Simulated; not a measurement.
All numbers below come from an electronic-structure code, DFT PBE, scalar-relativistic, plane waves, PAW. Settings: cutoff 420 eV, Γ-centred meshes spaced at most about 0.3 Å⁻¹, and about 0.25 Å⁻¹ or finer for metals (2π included), Gaussian smearing. No spin polarisation.

Temperature and zero-point effects are left out.

**Question.** Order these relaxed structures of NaCuH3 by energy, lowest first, with the energy over the lowest of them.
1.

```
Na Cu H
1.0
     3.50395    0.00000    0.00000
     0.00000    3.50395    0.00000
     0.00000    0.00000    3.50395
Na Cu H
1 1 3
Direct
  0.50000 0.50000 0.50000
  0.00000 0.00000 0.00000
  0.50000 0.00000 0.00000
  0.00000 0.50000 0.00000
  0.00000 0.00000 0.50000
```

2.

```
Na Cu H
1.0
     3.33349    0.00000    0.00000
    -1.66675    2.88689    0.00000
     0.00000    0.00000   10.36878
Na Cu H
2 2 6
Direct
  0.00000 0.00000 0.50000
  0.00000 0.00000 0.00000
  0.66667 0.33333 0.75000
  0.33333 0.66667 0.25000
  0.33333 0.66667 0.39821
  0.66667 0.33333 0.89821
  0.66667 0.33333 0.60179
  0.33333 0.66667 0.10179
  0.00000 0.00000 0.25000
  0.00000 0.00000 0.75000
```

3.

```
Na Cu H
1.0
     2.87590    0.00000    0.00000
     0.00000    2.87590    0.00000
     0.00000    0.00000    5.31425
Na Cu H
1 1 3
Direct
  0.50000 0.50000 0.00000
  0.00000 0.00000 0.50000
  0.00000 0.00000 0.20396
  0.00000 0.00000 0.79604
  0.50000 0.50000 0.50000
```

4.

```
Na Cu H
1.0
     5.07505    0.00000    0.00000
    -2.53752    4.39512    0.00000
     0.00000    0.00000    4.64339
Na Cu H
2 2 6
Cartesian
  0.0000 2.9301 3.4825
  2.5375 1.4650 1.1608
  0.0000 0.0000 0.0000
  0.0000 0.0000 2.3217
  2.5375 3.0923 3.4825
  1.1283 0.6514 3.4825
  3.9468 0.6514 3.4825
  0.0000 1.3028 1.1608
  1.4093 3.7437 1.1608
  -1.4093 3.7437 1.1608
```

**Answer.** 1 (0 meV/atom), 4 (66 meV/atom), 2 (115 meV/atom), 3 (162 meV/atom). Forms: cell 1 cubic perovskite type, Pm-3m; cell 4 hexagonal perovskite (2H) type, P6_3/mmc; cell 2 P6_3/mmc; cell 3 P4/mmm. Counting H atoms around Cu and Na (those within 1.25 times the shortest such distance or 1.15 times the sum of covalent radii; a plus sign parts nearer from farther groups): cell 1 has Na 12, Cu 6; cell 4 has Na 6+6, Cu 6; cell 2 has Na 6+2, Cu 2; cell 3 has Na 8+2, Cu 2. All come from invented guesses. Shaken at random and relaxed again, cell 1 came back.

With hydrogen, zero-point motion can shift such differences by 10 meV/atom or more. Cells without such a test can be saddle points. Some types were kept out of the candidates beforehand, so the set may lack a known form.
